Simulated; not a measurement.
**Ga2S3 under strain — ³³S NMR of the central transition**

Cell: an entry of the Crystallography Open Database (COD), relaxed with PBE at fixed cell and then changed (z stretched by 2 %, ions relaxed).

```
Ga S
1.0
     5.55350   -3.19750    0.00000
     5.55350    3.19750    0.00000
    -3.63392    0.00000    6.12757
Ga S
4 6
Cartesian
  5.5609 -0.6187 0.7699
  3.7439 0.6187 3.8337
  1.8091 -0.4308 0.7112
  -0.0078 0.4308 3.7749
  1.9037 -2.6595 6.0387
  3.7207 2.6595 2.9750
  1.9374 -0.6238 3.0560
  0.1205 0.6238 6.1197
  7.4748 0.5253 0.0422
  5.6579 -0.5253 3.1059
```

Atoms are numbered from 1 in the order listed; like atoms form one site, named after its first atom.

The numbers come from a DFT calculation (PBE, plane waves and PAW, scalar-relativistic, 420 eV cutoff, Γ-centred 8×8×7 k-points, Fermi–Dirac smearing 0.02 eV).

³³S has I = 3/2 and Q = -69.40 mb (Pyykkö 2018); at 21.1 T its Larmor frequency is ν₀ = 69.0 MHz. Only the quadrupole interaction is simulated: positions count from each site's isotropic chemical shift, and shift anisotropy, dipolar and J coupling are left out.

Task: What does the ³³S spectrum (static powder) show for each site?

Result: 

```tsv
site	first shell	C_Q (MHz)	η	P_Q (MHz)	δ_QIS (ppm)	breadth (kHz)
S5	2 Ga at 2.21–2.22 Å, angle 105°	25.8	0.48	26.8	-3754	1796
S7	3 Ga at 2.33–2.36 Å	16.6	0.12	16.6	-1452	575
S9	3 Ga at 2.34–2.35 Å	17.1	0.11	17.1	-1533	601
```

δ_QIS = −(ν_Q²/30ν₀²)[I(I+1) − 3/4](1 + η²/3) × 10⁶ ppm with ν_Q = 3|C_Q|/[2I(2I−1)]; it falls as 1/B₀² in ppm, and the breadth as 1/B₀ in kHz.

At S7 and S9 V_zz stands upright on the plane through its three neighbours (within 2°) in each case. At S5 V_zz stands upright on the plane of its two bonds (within 2°).

With ν_Q/ν₀ up to 0.19, terms beyond second order are no longer negligible.

The run behind this (10 atoms in its input) took 2.7 min (wall time) on 4 threads of Intel Xeon Platinum 8488C (Sapphire Rapids). The command was `dft run input.yaml --threads 4 --pin off --max-ram 8192MiB --backend cpu --events-out ev --progress --plain --runs-dir out`. The host was shared with other jobs. The program was a development build.
